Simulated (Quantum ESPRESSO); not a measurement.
Pd3Au4, 7 atoms in the cell. The structure is cubic, space group P-43m (No. 215). The conventional cell has a = 5.120 Å, b = 5.120 Å, c = 5.120 Å, α = 90.00°, β = 90.00°, γ = 90.00°. Pd (site symmetry -42m) has 4 Au at 2.30 Å as nearest neighbours. Au (site symmetry 3m) has 3 Pd at 2.30 Å as nearest neighbours. The cell was built by a generator and needn't be a form met in nature.

```yaml
Program: Quantum ESPRESSO 7.5
Task: single point
Functional: PBE
Potentials_or_basis: SSSP 1.3 efficiency PBE
Cutoff: 816 eV
Density_cutoff: 3265 eV
k_mesh: 5 × 5 × 5
Occupations: fermi-dirac, width 0.05 eV
Spin: no spin polarisation
Mixing_beta: 0.5
Most_SCF_iterations: 120
SCF_threshold: 1.4e-09 Ry
```

Potentials or basis: SSSP 1.3 efficiency PBE.

Command:

```sh
$ OMP_NUM_THREADS=1 pw.x -in pw.in > pw.out
```

Hardware: 1 thread of AMD EPYC 7R13 Processor (Zen 3) (shared host).

Problem. How long does it take, and how much memory?

Solution. It took 93 s on 1 thread of AMD EPYC 7R13 Processor (Zen 3), on a shared host, peak memory 0.23 GiB. Counts: scf iterations 10, k pools 1, bands 82, k points 10, g dense 57051.
